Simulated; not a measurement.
Here is an unrelaxed guess for MoC2.

```cif
data_structure
_symmetry_space_group_name_H-M 'P6_3mc'
_symmetry_Int_Tables_number 186
_cell_length_a 3.0695
_cell_length_b 3.0695
_cell_length_c 9.8964
_cell_angle_alpha 90.000
_cell_angle_beta 90.000
_cell_angle_gamma 120.000
_cell_volume 80.75
loop_
_atom_site_label
_atom_site_type_symbol
_atom_site_symmetry_multiplicity
_atom_site_Wyckoff_symbol
_atom_site_fract_x
_atom_site_fract_y
_atom_site_fract_z
_atom_site_occupancy
Mo1 Mo 2 b 0.33333 0.66667 0.00000 1
C1 C 2 b 0.33333 0.66667 0.37500 1
C2 C 2 a 0.00000 0.00000 0.62500 1
```

All numbers below come from an electronic-structure code, DFT PBE, scalar-relativistic, plane waves, PAW. Cutoff 420 eV; k points 6×6×2 on the computed 6-atom cell (Γ-centred); Gaussian smearing, width 0.10 eV; no spin polarisation.

The zero of energy is the elements' standard structures at the same level; no fitted shifts are applied.

Problem. Estimate its pressure, forces and energy as it stands.

Solution. The pressure is -14.7 GPa (the mean over three directions, positive in compression), the largest force is 2.14 eV/Å, and the energy is +1.84 eV/atom against the elements. The shortest distance is 2.16 Å.

Problem. How much does it gain on relaxing, and where does it end?

Solution. Relaxing gains about 1.1 eV/atom (the start's value is from the coarse mesh, so the gain is rough) in 46 ionic steps and ends at +0.72 eV/atom on the finer mesh. The symmetry stays P6_3mc (No. 186). The volume per atom shrinks by 4.4 %, from 13.5 to 12.9 Å³. The shortest distance goes from 2.16 Å (Mo–C) to 1.50 Å (C–C). The ratio c/a of the conventional cell changes by a factor of 1.59. Conventional cell: a = 2.592 Å, c = 13.274 Å. Mo is surrounded by 1 C at 2.17 Å, 6 Mo at 2.59 Å and 3 C at 2.61 Å; C on its first site has 3 C at 1.50 Å and 1 Mo at 2.17 Å; C on its second site has 3 C at 1.50 Å, 6 C at 2.59 Å and 3 Mo at 2.61 Å.

The last run used an 18×18×4 mesh (in the run's order of axes) for its 6-atom cell and Gaussian smearing of 0.10 eV. Weakly bound directions are ill-defined at this level, which has no dispersion term. The cell is a metal run without spin; a magnetic state may lie lower. The reference form of C is held partly by dispersion forces, which this level lacks. The relaxation can't lower the symmetry of the start. A structure relaxed within its symmetry needn't be a true minimum.

Wall times with 6 atoms in the input, where recorded: PBE single point (2 runs), 2.6 to 10 s each; PBE cell relaxation (2 runs), 1.8 to 3 min each. They ran on one thread of Arm Neoverse V2. Launch command: `dft run input.yaml --threads 1 --pin off --max-ram 2560MiB --backend cpu --events-out ev --progress --plain --runs-dir out`. Each time covers all that its run computed. The hosts were shared, and the program was a development build.
